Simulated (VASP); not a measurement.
# BN: transport in the constant relaxation-time approximation

BN, R3m (no. 160), 2 atoms in the cell. PBE, Boltzmann transport, constant relaxation time; PAW potentials N, B (PBE set).

Dense mesh (KPOINTS_ELPH): 40 × 40 × 40.

## Input

INCAR:
```
SYSTEM = BN
PREC = Accurate
ENCUT = 520
EDIFF = 1E-8
LREAL = .FALSE.
LASPH = .TRUE.
LWAVE = .FALSE.
LCHARG = .FALSE.
ALGO = Normal
NELM = 100
ISMEAR = 0
SIGMA = 0.01
EFERMI = MIDGAP
GGA = PE
ELPH_MODE = TRANSPORT
ELPH_SCATTERING_APPROX = CRTA
TRANSPORT_RELAXATION_TIME = 1E-14
ELPH_ISMEAR = -24
ELPH_SELFEN_TEMPS = 150 300 450 600
ELPH_SELFEN_CARRIER_DEN = -5e19 -5e18 5e18 5e19
TRANSPORT_NEDOS = 5001
ELPH_FERMI_NEDOS = 5001
KPAR = 4
ELPH_NBANDS = 12
```

KPOINTS:
```
Automatic mesh
0
Gamma
  17 17 17
  0 0 0
```

KPOINTS_ELPH:
```
Automatic mesh
0
Gamma
  40 40 40
  0 0 0
```

POSCAR:
```
BN
1.0
    1.2511217832      0.7223354983      3.3729344033
   -1.2511217832      0.7223354983      3.3729344033
    0.0000000000     -1.4446709966      3.3729344033
N B
1 1
Direct
    0.6672382000      0.6672382000      0.6672382000
    0.0003288000      0.0003288000      0.0003288000
```

Commands:
```
cat potpaw_PBE.64/N/POTCAR potpaw_PBE.64/B/POTCAR > POTCAR
mpirun -np 4 vasp_std > vasp.out
```

## Result

- Electron mobility at 300 K (cm^2/(V s)): 64
- Hole mobility at 300 K (cm^2/(V s)): 34
- Electrons less holes for that mobility (10^18 cm^-3): 5.00
- Holes less electrons for that mobility (10^18 cm^-3): 5.00
- Seebeck coefficient under electron doping at 300 K (uV/K): -406
- Seebeck coefficient under hole doping at 300 K (uV/K): 536

Transport by carrier density, chemical potential or approximation:

| approximation | T (K) | electrons less holes (cm^-3) | conductivity (S/m) | mobility (cm^2/(V s)) | Seebeck (uV/K) |
|---|---|---|---|---|---|
| CRTA | 300 | -5.00e+19 | 2.69e+04 | 33.6 | 338.6 |
| CRTA | 300 | -5.00e+18 | 2.73e+03 | 34 | 536.2 |
| CRTA | 300 | 5.00e+18 | 5.14e+03 | 64.2 | -405.8 |
| CRTA | 300 | 5.00e+19 | 4.77e+04 | 59.5 | -218.2 |

Limits: Conductivity, mobility and heat conductivity scale with the typed relaxation time, here the same at all temperatures, so the change of scattering with temperature is missing; mobilities and Seebeck coefficients hold at a net 5e+18 electrons or 5e+18 holes per cm3, the lowest densities typed.

VASP 6.6.1 took 556 s on 4 cores (AMD EPYC 7R43 (Zen 3)), a shared host.
